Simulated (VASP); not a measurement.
**Mg2Sn (antifluorite), LDA relaxation of cell and atoms: the unnamed code's output and VASP's**

Start cell

```
Sn Mg
1.0
     0.00000    3.40731    3.40731
     3.40731    0.00000    3.40731
     3.40731    3.40731    0.00000
Sn Mg
1 2
Cartesian
  0.0000 0.0000 0.0000
  1.7037 1.7037 1.7037
  5.1110 5.1110 5.1110
```

The unnamed code printed

```
basis re-selected at this cell: Δ(F+E_penalty+E_count) = +2.462e-4 eV, ΔP = -0.001 GPa vs the last step (what re-selecting the basis moved, of the pressure what is left beyond the Pulay correction that the steps carried, after the strain that the cell walked since its last selection, with what the two solves' SCF thresholds leave and, on support functions, any second-order correction that the steps lacked; it is no measure of the basis error at this ecutwfc). The dense FFT grid was sized anew with the basis: this SCF ran on 32×32×32 points, the steps before it on 36×36×36, so part of this shift can come from that change (see relax.cell in the input reference). This SCF's stress stands 2.87e-2 GPa from its target on what of the cell is left free (relax.cell.stress_tol is 5.00e-2 GPa) and its largest allowed force component is 3.08e-17 eV/Å (relax.f_tol is 5.00e-3 eV/Å): within both
SCF converged after 5 iterations
Free energy (F): -9683.425548 eV
Harris-Foulkes:  -9683.425548 eV  (|F-HF|=1.82e-12)
Internal energy: -9683.425335 eV  (E = F + TS)
E sigma→0 (E₀):  -9683.425442 eV
Entropy (-TS):   -0.000212 eV (-0.071 meV/atom)
Fermi energy:    7.161719 eV
--- Per-component energies (eV) ---
  E_band       = -816.677845
  E_kinetic    = 342.382249
  E_local      = -4332.899368  (includes V_loc(G=0)·N_el)
  E_nonlocal   = 165.175283
  E_hartree    = 1799.478566
  E_xc         = -436.691499
  E_vxc        = -173.752043  (∫ρ·V_xc dr)
  E_paw        = -4539.602470  (= ΣΔE_a)
  E_vpaw       = -416.541110  (= ΣTr[D̂ρ^β])
  E_aug_tail   = -0.000003  (compensation charges beyond the density's cutoff)
  E_ewald      = -2681.993949
  E_core_change = 0.725857  (= ΣΔE_core)
  E_smearing   = -0.000212  (= −TS)
  E_closure    = -0.000000  (closes the sum)
  Σ components = -9683.425548   (vs F -9683.425548, Δ=0.00e0)
--- Forces (eV/Å), atoms counted from 1 ---
  atom   1  Sn    -0.00000000     0.00000000    -0.00000000
  atom   2  Mg    -0.00000000    -0.00000000     0.00000000
  atom   3  Mg     0.00000000     0.00000000     0.00000000
  max |Σ_I F_I| component: 2.78e-17 eV/Å
--- Stress (GPa, compression-positive) ---
       -0.028672      -0.000000      -0.000000
       -0.000000      -0.028672      -0.000000
       -0.000000      -0.000000      -0.028672
  P = ⅓ Tr σ = -0.0287 GPa (-0.287 kbar)
--- Relaxed structure (3 steps of the walk, 3 accepted, 1 SCFs on fresh bases) ---
  F+E_penalty+E_count = -9683.42554781 eV   max|allowed force component| = 3.084e-17 eV/Å   (the final SCF, on the basis selected at the relaxed cell)
  cell:  # Å, volume = 74.0067 Å³
    - [-2.5476860164477955e-34, 3.332322928180305, 3.332322928180305]
    - [3.332322928180305, -6.034831251460715e-34, 3.332322928180305]
    - [3.332322928180305, 3.332322928180305, -4.2992201527556584e-35]
  atoms:
    - { symbol: Sn, position: [2.0034421169330826e-33, -2.282919152053842e-33, -8.195899569271702e-34] }
    - { symbol: Mg, position: [0.25, 0.25, 0.25] }
    - { symbol: Mg, position: [0.7499999999999999, 0.7499999999999999, 0.7499999999999999] }
```

Datasets and cutoffs are each program's own. VASP's cell holds 18 valence electrons and the unnamed code's 34. LDA means the Perdew–Zunger form with relativistic exchange in VASP and the Perdew–Wang form in the unnamed code.

What does VASP give for the same cell and level of theory?

relaxed cell vector lengths 4.703, 4.703, 4.703 Å; relaxed cell volume 73.56 Å³.

From OUTCAR

```
k-points           NKPTS =     16   k-points in BZ     NKDIM =     16   number of bands    NBANDS=     16

   NELECT =      18.0000    total number of electrons

   dimension x,y,z NGX =    40 NGY =   40 NGZ =   40
   dimension x,y,z NGXF=    80 NGYF=   80 NGZF=   80

  energy-cutoff  :      600.00
  volume of cell :       73.56
      direct lattice vectors                 reciprocal lattice vectors
     0.000000000  3.325587110  3.325587110    -0.150349392  0.150349392  0.150349392
     3.325587110  0.000000000  3.325587110     0.150349392 -0.150349392  0.150349392
     3.325587110  3.325587110  0.000000000     0.150349392  0.150349392 -0.150349392

 k-points in reciprocal lattice and weights: KPOINTS created by Atomic Simulation Env
   0.00000000  0.00000000  0.00000000       0.005
   0.16666667  0.00000000  0.00000000       0.037
   0.33333333  0.00000000  0.00000000       0.037
   0.50000000  0.00000000  0.00000000       0.019
   0.16666667  0.16666667  0.00000000       0.028
   0.33333333  0.16666667  0.00000000       0.111
   0.50000000  0.16666667  0.00000000       0.111
  -0.33333333  0.16666667  0.00000000       0.111
   ...

 E-fermi :   4.3780

 k-point     1 :       0.0000    0.0000    0.0000
  band No.  band energies     occupation
      1     -16.4830      2.00000
      2     -16.4830      2.00000
      3     -16.4830      2.00000
      4     -16.4380      2.00000
      5     -16.4380      2.00000
      6      -4.9270      2.00000
      7       4.4334      0.11814
      8       4.4334      0.11814
      9       4.4334      0.11814
     10       6.0179      0.00000
     11       6.6698      0.00000
     12       6.6698      0.00000
     13       6.6698      0.00000
     14       8.6365      0.00000
     15      10.0366      0.00000
     16      10.0366      0.00000

 k-point     2 :       0.1667    0.0000    0.0000
  band No.  band energies     occupation
      1     -16.4828      2.00000
      2     -16.4819      2.00000
      3     -16.4819      2.00000
      4     -16.4378      2.00000
      5     -16.4378      2.00000
      6      -4.6942      2.00000
      7       2.5410      2.00000
      8       4.1261      1.99999
      9       4.1261      1.99999
     10       5.9158      0.00000
     11       7.1065      0.00000
     12       7.1065      0.00000
     13       8.0303      0.00000
     14       8.9330      0.00000
     15       8.9330      0.00000
     16       9.4833      0.00000

 k-point     3 :       0.3333    0.0000    0.0000
  band No.  band energies     occupation
      1     -16.4824      2.00000
      2     -16.4799      2.00000
      3     -16.4799      2.00000
      4     -16.4374      2.00000
      5     -16.4374      2.00000
      6      -4.0758      2.00000
      7       0.4482      2.00000
      8       3.7272      2.00000
      9       3.7272      2.00000
     10       5.3902      0.00000
     11       6.9596      0.00000
     12       6.9596      0.00000
     13       8.7452      0.00000
     14       9.7832      0.00000
     15       9.7832      0.00000
     16      10.2628      0.00000

 k-point     4 :       0.5000    0.0000    0.0000
  band No.  band energies     occupation
      1     -16.4822      2.00000
      2     -16.4790      2.00000
      3     -16.4790      2.00000
      4     -16.4372      2.00000
      5     -16.4372      2.00000
      6      -3.5961      2.00000
      7      -0.5431      2.00000
      8       3.5788      2.00000
      9       3.5788      2.00000
     10       5.2126      0.00000
     11       6.7092      0.00000
     12       6.7092      0.00000
     13       8.4212      0.00000
     14      11.4988      0.00000
     15      11.4988      0.00000
     16      12.1986      0.00000

 k-point     5 :       0.1667    0.1667    0.0000
  band No.  band energies     occupation
      1     -16.4841      2.00000
      2     -16.4809      2.00000
      3     -16.4809      2.00000
      4     -16.4386      2.00000
      5     -16.4370      2.00000
      6      -4.6156      2.00000
      7       2.7851      2.00000
      8       3.5402      2.00000
      9       3.5402      2.00000
     10       5.6638      0.00000
     11       6.9418      0.00000
     12       8.0213      0.00000
     13       8.0213      0.00000
     14       8.4246      0.00000
     15      10.2427      0.00000
     16      10.3441      0.00000

 k-point     6 :       0.3333    0.1667    0.0000
  band No.  band energies     occupation
      1     -16.4840      2.00000
      2     -16.4793      2.00000
      3     -16.4789      2.00000
      4     -16.4388      2.00000
      5     -16.4363      2.00000
      6      -4.1160      2.00000
      7       1.1189      2.00000
      8       2.8711      2.00000
      9       3.1201      2.00000
     10       5.6561      0.00000
     11       6.8687      0.00000
     12       7.6441      0.00000
     13       8.2894      0.00000
     14      10.4127      0.00000
     15      10.6751      0.00000
     16      10.7767      0.00000

 ...

  Total       -0.0024079     -0.0024079     -0.0024079      0.0000000     -0.0000000      0.0000000
  in kB       -0.0524454     -0.0524454     -0.0524454      0.0000000     -0.0000000      0.0000000
  external PRESSURE =      -0.0524454 kB  Pullay stress =       0.0000000 kB

 POSITION                                       TOTAL-FORCE (eV/Angst)
 -----------------------------------------------------------------------------------
      0.00000      0.00000      0.00000         0.000000     -0.000000      0.000000
      1.66279      1.66279      1.66279         0.000000      0.000000      0.000000
      4.98838      4.98838      4.98838        -0.000000     -0.000000     -0.000000
 -----------------------------------------------------------------------------------
    total drift:                               -0.000000      0.000000     -0.000000

  FREE ENERGIE OF THE ION-ELECTRON SYSTEM (eV)
  ---------------------------------------------------
  free  energy   TOTEN  =        -8.9109779836 eV

  energy  without entropy=       -8.9107271931  energy(sigma->0) =       -8.91085259
```

Timing: the LDA relaxation behind this (3 atoms in its input) needed 27 s (wall time) on one MPI rank of Intel Xeon Platinum 8488C. The command was `mpirun -np 1 vasp_std`. The host was shared with other jobs.
